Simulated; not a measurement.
YN in the NiAs-type structure, relaxed with r2SCAN: space group P6_3/mmc (No. 194), hexagonal; conventional cell a = 3.402 Å, c = 5.972 Å, 14.97 Å³ an atom. Y has 6 N at 2.47 Å; N has 6 Y at 2.47 Å. One-shot G0W0@r2SCAN on a 6×6×2 mesh (contour deformation, no spin-orbit coupling), from an r2SCAN gap of 0.647 eV over the mesh points (the G0W0 gap is direct on the mesh); the number N of bands summed and the screening cutoff rise together. The cell comes from a prototype generator: it can be a known phase or a hypothetical one. Spin polarisation is off.

```
  N  cutoff (eV)  1000/N  G0W0 gap (eV)
113           80   8.850          0.832
241          140   4.149          0.998
```

Lay a straight line in 1000/N through these rows.
The slope is -0.0353 eV per unit of 1000/N and the intercept 1.145 eV.

Predict the gap at N = 429 (210 eV).
1.145 + (-0.0353) × 2.331 = 1.063 eV; the run gives 1.089 eV, +0.026 eV from the line.

With that run's result added, what limit do the last two rows suggest?
Their slope is (1.089 − 0.998)/(2.331 − 4.149) = -0.0501, which meets 1/N = 0 at 1.21 eV, against 1.145 eV from the first line. The slope steepens, so 1/N isn't yet asymptotic and the true limit probably lies higher still; the k mesh isn't extrapolated.

Timing: 3 timed runs behind this (inputs of 4 atoms) needed 61 s to 12 min of wall time each, on 2 threads of Intel Xeon at 2.5 GHz (Skylake/Cascade Lake). Launch command: `dft run input.yaml --threads 2 --pin off --max-ram 3686MiB --backend cpu --events-out ev --progress --plain --runs-dir out`. The hosts were shared, and the program was a development build.
